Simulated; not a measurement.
ScAlN₂ as one 8-atom ordering on the wurtzite lattice: a single-point calculation in a plane-wave code (PBE0). The geometry is the r2SCAN minimum.

```yaml
crystal:
  lattice:
    - [3.3038165594, 0.0, 0.0]
    - [-1.6519082797, 2.8611890699, 0.0]
    - [0.0, 0.0, 10.4416440093]
  atoms:
    - { symbol: Al, position: [0.3333333333, 0.6666666667, 0.0113015849] }
    - { symbol: Sc, position: [0.3333333333, 0.6666666667, 0.4832142953] }
    - { symbol: Al, position: [0.6666666667, 0.3333333333, 0.2392280915] }
    - { symbol: Sc, position: [0.6666666667, 0.3333333333, 0.7556622015] }
    - { symbol: "N", position: [0.3333333333, 0.6666666667, 0.1925396466] }
    - { symbol: "N", position: [0.3333333333, 0.6666666667, 0.6872180832] }
    - { symbol: "N", position: [0.6666666667, 0.3333333333, 0.4190571718] }
    - { symbol: "N", position: [0.6666666667, 0.3333333333, 0.9617789251] }
kpoints:
  mp_grid: { grid: [6, 6, 2] }
  band_path:
    path:
      - [0.0, 0.0, 0.0]
      - [0.5, 0.0, 0.0]
      - [0.3333333333, 0.3333333333, 0.0]
      - [0.0, 0.0, 0.5]
      - [0.5, 0.0, 0.5]
      - [0.3333333333, 0.3333333333, 0.5]
    npoints: 1
hamiltonian:
  xc: pbe0
scf:
  occupations: { method: fixed }
  n_extra_bands: 6
output:
  forces: true
  stress: true
  eigenvalues: true
  write_density: true
  write_potential: true
  elf: true
  volumetric_format: npy
```

Some lines of the output have been replaced by numbered gaps.
```
scf.n_extra_bands = 6 over 24 filled bands (N_el = 48.0): the run solves 30 bands
Pseudopotential: Al, paw, valence charge 3, recommended cutoff 420 eV (normal)
Pseudopotential: Sc, paw, valence charge 11, recommended cutoff 420 eV (normal)
Pseudopotential: N, paw, valence charge 5, recommended cutoff 420 eV (normal)
Functional definition: PBE0
Crystal: 8 atoms, lattice volume = 98.703 Å³
Basis set: ecut = 420 eV, 1967 PW (Γ)
[1]
[warm-up without exact exchange]
SCF 1 stopped early in 4 iterations: F = -6894.072881 eV  dr2 = 5.35e-4
[exact exchange on]
SCF 2 stopped early in 7 iterations: F = -6896.478139 eV  dr2 = 1.35e-5
hybrid outer 1: dexx = +5.387e-2 eV, tail = 1.04e-4 eV
SCF 3 converged in 8 iterations: F = -6896.478152 eV  dr2 = 7.78e-10
hybrid outer 2: dexx = +5.844e-6 eV, tail = 3.98e-8 eV, Δε = 6.81e-3 eV, ΔF = 2.56e-2 eV/Å
SCF 4 converged in 2 iterations: F = -6896.478153 eV  dr2 = 7.89e-10
hybrid outer 3: dexx = +2.111e-9 eV, tail = 1.64e-9 eV, Δε = 1.05e-4 eV, ΔF = 8.48e-5 eV/Å
hybrid SCF converged: 3 outer / 17 inner (+4 warm-up)
Free energy (F): -6896.478153 eV
[2]
--- Forces (eV/Å), atoms counted from 1 ---
[3]
--- Stress (GPa, compression-positive) ---
       -0.594200       0.000000       0.000000
        0.000000      -0.594200       0.000000
        0.000000       0.000000      -0.923402
  P = ⅓ Tr σ = -0.7039 GPa (-7.039 kbar)
--- Band table (eV; the first three rows and the last of 14) ---
[4]
```

The rows of the band table are 0: (0, 0, 0) = Γ, 1: (0, 0, -1/2) = A, 2: (0, 1/6, 0), 13: (1/3, 1/3, -1/2) = H.

Task: Fill in the blanks. They hold the Fermi energy and the band table, the forces, the symmetry found.

Result:
```
[1]
Symmetry: 6 space group operations
Space group: P3m1 (ITA 156)
[2]
Fermi energy:    6.607862 eV
[3]
  atom   1  Al      0.00000      0.00000      0.08219
  atom   2  Sc      0.00000      0.00000    -0.06551
  atom   3  Al      0.00000      0.00000    -0.00529
  atom   4  Sc      0.00000      0.00000    -0.02267
  atom   5  N       0.00000      0.00000    -0.03694
  atom   6  N       0.00000      0.00000      0.05283
  atom   7  N       0.00000      0.00000      0.09026
  atom   8  N       0.00000      0.00000    -0.09492
[4]
  k-point 0: bands = […, 5.3235, 5.7046, 5.7046, 6.2132, 6.2132, 6.3522, 12.0380, 13.6512, 13.8870, 13.8870, …]
  k-point 1: bands = […, 5.2928, 5.7291, 5.7291, 6.0953, 6.2048, 6.2048, 12.4039, 13.3814, 13.8973, 13.8973, …]
  k-point 2: bands = […, 5.1515, 5.4715, 5.5303, 5.5603, 6.1436, 6.4782, 13.0538, 13.2654, 13.7819, 14.1078, …]
  k-point 13: bands = […, 4.6732, 5.3041, 5.7803, 6.0140, 6.1713, 6.5289, 11.7248, 12.2477, 13.2829, 13.2989, …]
```
Only the leading digits can be foreseen; the rest is this run's record.

With PBE0 the valence top lies at K and the conduction bottom at H, 5.117 eV higher; the smallest vertical gap, at K, is 5.120 eV. Least and direct gap differ so little that the kind isn't settled. The gap is the least over the mesh and the extra points. The mean pressure at these positions is -0.7 GPa, compression counted positive. (The program warns that its thresholds are loose for a hybrid's stress.) The largest force is 0.09 eV/Å.

Command: `dft run input.yaml --threads 4 --pin off --max-ram 6451MiB --backend cpu --events-out ev --progress --plain --runs-dir out`.

Task: It ran on 4 threads of Arm Neoverse V2, on a shared host, load about 0.5 per core. About how long did it take, and what peak of host memory did it reach?

Result: About 69 s, with a peak of 1.9 GiB.

These are computed values for a spin-unpolarised cell that may be hypothetical; none is a measurement.

The meshes of the hybrids are coarse, so their gaps aren't converged to the digits shown.
